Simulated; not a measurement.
**A N vacancy in wurtzite GaN, 95 atoms, charge −1**

All numbers come from an electronic-structure code (PAW, plane waves, no spin–orbit coupling) at the single k point (¼, ¼, ¼) without its symmetry partners. The atoms were relaxed with PBEsol in a fixed cell; other functionals are single points on those atoms unless said otherwise. The valence top and gap of the host come from its small cell on a dense mesh, with the band extrema sought between the mesh points, lined up by the mean potential, PBEsol gap 1.87 eV, HSE06 gap 3.19 eV. The charge correction uses an assumed dielectric constant of 9.5.

Relaxed structure:

```xyz
95
Lattice="9.5482 0.0000 0.0000 0.0000 11.0254 0.0000 0.0000 0.0000 10.3712" Properties=species:S:1:pos:R:3 pbc="T T T"
Ga    1.5846    0.8968    2.5943
Ga    1.5879    0.9331    7.7746
Ga    9.5449    3.6780    2.5875
Ga    9.5457    3.6907    7.7692
Ga    4.7713    0.9094    2.5828
Ga    4.7721    0.9317    7.7712
Ga    3.1678    3.6379    2.5623
Ga    3.1946    3.7058    7.7029
Ga    1.6169    6.4266    2.6353
Ga    1.5890    6.4458    7.7905
Ga    9.5450    9.1677    2.6139
Ga    9.5477    9.1917    7.7946
Ga    7.9583    0.8978    2.5955
Ga    7.9567    0.9358    7.7752
Ga    6.3704    3.6380    2.5617
Ga    6.3472    3.7069    7.7035
Ga    4.7555    6.2234    2.7219
Ga    4.7764    6.4474    7.7753
Ga    3.1905    9.1618    2.6059
Ga    3.1817    9.2036    7.8096
Ga    7.9200    6.4248    2.6352
Ga    7.9588    6.4457    7.7979
Ga    6.3521    9.1603    2.6100
Ga    6.3677    9.2064    7.8159
Ga    0.0003    1.8781    5.1754
Ga    9.5467    1.8366   10.3694
Ga    3.1749    1.8405    5.1734
Ga    3.1784    1.8391   10.3476
Ga    1.6083    4.6366    5.1713
Ga    1.5944    4.5915   10.3589
Ga    9.5444    7.3526    5.2000
Ga    9.5470    7.3374    0.0381
Ga    6.3657    1.8490    5.1728
Ga    6.3656    1.8393   10.3483
Ga    4.7597    4.7038    4.9270
Ga    4.7715    4.5535   10.3073
Ga    3.4225    7.4348    5.2518
Ga    3.1997    7.3266    0.0334
Ga    1.5808   10.1153    5.1966
Ga    1.5889   10.0976    0.0135
Ga    7.9342    4.6347    5.1730
Ga    7.9492    4.5902   10.3616
Ga    6.1337    7.4443    5.2625
Ga    6.3419    7.3255    0.0395
Ga    4.7763   10.1403    5.1869
Ga    4.7723   10.1083    0.0182
Ga    7.9676   10.1255    5.1982
Ga    7.9568   10.0991    0.0157
N     9.5463    1.8288    1.9513
N     9.5477    1.8545    7.1322
N     3.1675    1.8006    1.9286
N     3.1821    1.8446    7.1249
N     1.5896    4.5903    1.9418
N     1.5814    4.6140    7.1266
N     9.5432    7.3244    1.9955
N     9.5469    7.3585    7.1538
N     6.3760    1.8005    1.9296
N     6.3629    1.8467    7.1241
N     4.7701    4.4554    1.8378
N     4.7707    4.6492    7.0015
N     3.2245    7.3078    1.9979
N     3.1678    7.3724    7.2085
N     1.5873   10.0798    1.9618
N     1.5898   10.1176    7.1541
N     7.9508    4.5874    1.9444
N     7.9620    4.6149    7.1287
N     6.3062    7.3022    2.0081
N     6.3868    7.3780    7.2207
N     4.7720   10.0967    1.9611
N     4.7751   10.1180    7.1512
N     7.9561   10.0804    1.9638
N     7.9595   10.1207    7.1559
N     1.5727    0.9264    4.5460
N     1.5843    0.9092    9.7277
N     9.5457    3.7245    4.5398
N     9.5454    3.6726    9.7250
N     4.7718    0.9446    4.5340
N     4.7717    0.9157    9.7228
N     3.1443    3.6476    4.5124
N     3.1663    3.6653    9.6632
N     1.6855    6.4915    4.5883
N     1.5894    6.4333    9.7531
N     9.5453    9.1903    4.5644
N     9.5460    9.1755    9.7493
N     7.9696    0.9382    4.5464
N     7.9586    0.9105    9.7283
N     6.3850    3.6610    4.5126
N     6.3757    3.6655    9.6644
N     4.7711    6.4074    9.7302
N     3.1742    9.2571    4.5458
N     3.1838    9.1791    9.7640
N     7.8609    6.4850    4.5879
N     7.9536    6.4323    9.7611
N     6.3795    9.2653    4.5470
N     6.3601    9.1792    9.7707
```

Chemical potentials μ are those of reference phases of the elements at zero temperature by the same functional (the usual solids, diamond for C, grey Sn, and the molecules H2, N2, O2, F2, Cl2, Br2 and S8).

```
functional  E(defect) − E(host) − Σ nμ + q·E_VBM (eV)  monopole (eV)  alignment (eV)  formation energy at E_F = VBM (eV)  moment (μB)            wall time, shared host
    PBEsol                                       6.05           0.21            0.03                                6.29  0 (no spin)  39 s on NVIDIA H100 (relaxation)
     HSE06                                       7.18           0.21            0.04                                7.43  0 (no spin)               92 s on NVIDIA H100
```

HSE06 one-electron levels near the gap (the ten most localised at most), from the host's valence top, not corrected for the charge's images:

```csv
level (eV),spin,filling,atoms sharing it,element of the atom with most weight
-0.24,both,2.00,61.4,spread
2.36,both,2.00,12.2,Ga
```

The charge may sit partly in a band of the host, at the cell's one k point and not at the band edge; then the formation energy is too high and the charge correction doesn't apply as it stands.

All elements are taken at their own reference at once; growth conditions shift these energies, within the limits that competing phases set.

One k point and a cell of this size can leave errors of several tenths of an eV in such numbers.
